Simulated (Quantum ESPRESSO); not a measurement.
Write the native input for Quantum ESPRESSO 7.5 that does the following.

- Task: single point
- Functional: PBE
- Potentials or basis: SSSP 1.3 efficiency PBE
- Cutoff: 748 eV
- Density cutoff: 5987 eV
- k mesh: 9 × 9 × 9
- Occupations: fermi-dirac, width 0.05 eV
- Spin: no spin polarisation
- Mixing beta: 0.5
- Most SCF iterations: 120
- SCF threshold: 4e-10 Ry

The system is NbW.

```
Nb W
1.0
     0.00000    2.67934    2.67934
     2.67934    0.00000    2.67934
     2.67934    2.67934    0.00000
Nb W
1 1
Direct
  0.00000 0.00000 0.00000
  0.50000 0.50000 0.50000
```

The cell was built by a generator and needn't be a form met in nature.

One way to write it, as run:

pw.in

```
&CONTROL
  calculation = 'scf'
  prefix = 'pwscf'
  outdir = './tmp'
  pseudo_dir = './pseudo'
  tprnfor = .true.
  tstress = .true.
  disk_io = 'nowf'
/
&SYSTEM
  ibrav = 0
  nat = 2
  ntyp = 2
  ecutwfc = 55
  ecutrho = 440
  nbnd = 21
  occupations = 'smearing'
  smearing = 'fd'
  degauss = 0.00367493
/
&ELECTRONS
  conv_thr = 4d-10
  electron_maxstep = 120
  mixing_beta = 0.5
/
ATOMIC_SPECIES
Nb    92.9064 Nb.pbe-spn-kjpaw_psl.0.3.0.UPF
W    183.8400 W_pbe_v1.2.uspp.F.UPF
CELL_PARAMETERS angstrom
   0.0000000000    2.6793400000    2.6793400000
   2.6793400000    0.0000000000    2.6793400000
   2.6793400000    2.6793400000    0.0000000000
ATOMIC_POSITIONS crystal
Nb     0.0000000000    0.0000000000    0.0000000000
W      0.5000000000    0.5000000000    0.5000000000
K_POINTS automatic
9 9 9 0 0 0
```

Potentials or basis: SSSP 1.3 efficiency PBE.

Command:

```console
$ OMP_NUM_THREADS=1 pw.x -in pw.in > pw.out
```

It gave:

* Pressure: 0.0 GPa
* Band gap on the k mesh: none (metal or under the smearing width)

It took 34 s on 1 thread of Arm Neoverse V2, with other jobs on the host, peak memory 0.33 GiB.
